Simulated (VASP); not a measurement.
WSeS, 3 atoms in the cell. The cell holds a slab with vacuum, 3 atoms: a = 3.222 Å, b = 3.222 Å, c = 24.022 Å, α = 90.00°, β = 90.00°, γ = 120.00°. The cell was built by a generator and needn't be a form met in nature. The cell isn't the ideal one: the lower layer alone in the bilayer's cell.

```yaml
Program: VASP 6.6.1
Task: single point
Functional: PBE
Dispersion: D3(BJ)
Potentials_or_basis: VASP PAW PBE potentials, release 64 (W_sv, S, Se)
Cutoff: 520 eV
k_mesh: 9 × 9 × 1
Occupations: gaussian, width 0.05 eV
Spin: no spin polarisation
Dipole_correction: yes
Further_INCAR_settings: ALGO = Normal; EDIFF = 1e-07; NBANDS = 20
```

Potentials or basis: VASP PAW PBE potentials, release 64 (W_sv, S, Se).

Command:

```sh
$ cat potpaw_PBE.64/W_sv/POTCAR potpaw_PBE.64/S/POTCAR potpaw_PBE.64/Se/POTCAR > POTCAR
$ mpirun -np 1 vasp_std > vasp.out
```

Hardware: 1 thread of Intel(R) Xeon(R) Platinum 8259CL CPU @ 2.50GHz (Skylake/Cascade Lake) (shared host).

**Question.** How long does it take, and how much memory?

**Answer.** It took 2.9 min on 1 thread of Intel(R) Xeon(R) Platinum 8259CL CPU @ 2.50GHz (Skylake/Cascade Lake), on a shared host, peak memory 0.34 GiB. Counts: scf iterations 25, k points 12.
